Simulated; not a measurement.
## GdB2 in the AlB2-type structure

Method: HSE06, scalar-relativistic; collinear spin; PAW, 420 eV, Γ-centred 8×8×6 mesh, 0.05 eV Gaussian smearing. The datasets are the program's generated set soft_2.

Space group P6/mmm (No. 191). a = 3.304 Å, b = 3.304 Å, c = 3.952 Å, α = 90.00°, β = 90.00°, γ = 120.00°
```json
{"atom": "Gd", "site": "1a", "symmetry": "6/mmm", "x": "0.0000", "y": "0.0000", "z": "0.0000"}
{"atom": "B", "site": "2d", "symmetry": "-6m2", "x": "0.3333", "y": "0.6667", "z": "0.5000"}
```

The compound is reported in the structure type of the start.

Magnetic state: ferromagnetic, site spin moments Gd 7.07 μB.

The cell above was scaled in volume, with shape and fractional positions held, so the bulk modulus is an upper bound. Energies are counted from the cell above.

The volume is at zero pressure for this level.

A non-hydrostatic stress of up to 0.4 GPa remains in this cell.

```
V (Å³/atom)  ΔE (meV/atom)  P (GPa)  largest moment (μB)
      11.96            9.2      6.4                 7.06
      12.21            2.2      2.9                 7.07
      12.45            0.0      0.0                 7.07
      12.70            2.3     -2.9                 7.08
      12.95            9.0     -5.7                 7.09
```

Problem. Can a bulk modulus be trusted from these points?

Solution. No. The energies are smooth (scatter 0.01 meV/atom), but the fit's B0′ of 0.5 is out of the usual range: the curve is too flat or too lopsided over this range, or mesh noise enters, and a third-order form can't fix it.

Under the hybrid only the volume was relaxed: the cell's shape and the atoms' positions come from a cheaper relaxation on a coarse mesh. No spin–orbit coupling, a notable omission for heavy elements. The run wasn't fully tested for a lower electronic state. Pressures of hybrids are less tightly converged. For a metal under a hybrid functional this mesh is coarse. Site moments are of spin, integrated over atomic spheres. No antiparallel order was tried.

Time and hardware: 5 of the runs behind this (HSE06 single point; inputs of 3 atoms) took 72 s to 15 min of wall time each (median 84 s), on 4 threads of Intel Xeon Platinum 8175M (Skylake/Cascade Lake). Launch command: `dft run input.yaml --threads 4 --pin off --max-ram 8192MiB --backend cpu --events-out ev --progress --plain --runs-dir out`. The hosts were shared with other jobs. The program was a development build.
